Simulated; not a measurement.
The system is AgAu.

```xyz
2
Lattice="0.0000 2.5838 2.5838 2.5838 0.0000 2.5838 2.5838 2.5838 0.0000" Properties=species:S:1:pos:R:3 pbc="T T T"
Ag    2.5838    2.5838    2.5838
Au    0.0000    0.0000    0.0000
```

The cell was built by a generator and needn't be a form met in nature.

| Property | Result |
| --- | --- |
| Program | unnamed code |
| Task | relaxation of cell and atoms |
| Functional | PBEsol0 |
| Potentials or basis | built-in PAW |
| Cutoff | 420 eV (not typed: the program's choice for these potentials) |
| k mesh | 5 × 5 × 5 |
| Occupations | fermi-dirac, width 0.05 eV |
| Spin | no spin polarisation |

At the start: volume 17.25 Å³/atom.

Task: How do energy, volume and symmetry change on relaxing?

Result: It ends after 7 steps and the volume is 19.72 Å³/atom (+14.3 %); space group Fm-3m (No. 225, to 0.05 Å).

Step by step:
```
step  energy change (eV)  largest force (eV/Å)  volume (Å³)
   1              0.0000                0.0000        34.50
   2             -0.2240                0.0000        39.79
   3             -0.2250                0.0000        39.53
   4             -0.2250                0.0000        39.47
   5             -0.2280                0.0000        39.47
   6             -0.2280                0.0000        39.44
   7             -0.2280                0.0000        39.44
```

Final structure:
```xyz
2
Lattice="0.0000 2.7016 2.7016 2.7016 0.0000 2.7016 2.7016 2.7016 0.0000" Properties=species:S:1:pos:R:3 pbc="T T T"
Ag    2.7016    2.7016    2.7016
Au    0.0000    0.0000    0.0000
```

Caveat: the k mesh is coarse (spacing up to 0.42 Å⁻¹), so the values aren't converged, least of all with exact exchange; the plane-wave basis is chosen anew once the cell has moved, so the energies of steps on either side of that aren't comparable; the PAW data sets come from PBE, with cores solved anew for the run's functional, which leaves a small shift of forces and pressure.

Time and hardware: the PBEsol0 cell relaxation behind this (2 atoms in its input) took 49 s of wall time on one NVIDIA H100 GPU, with 2 threads of AMD EPYC 7R13 (Zen 3). The host was shared, so the time is rough. The program was a development build.
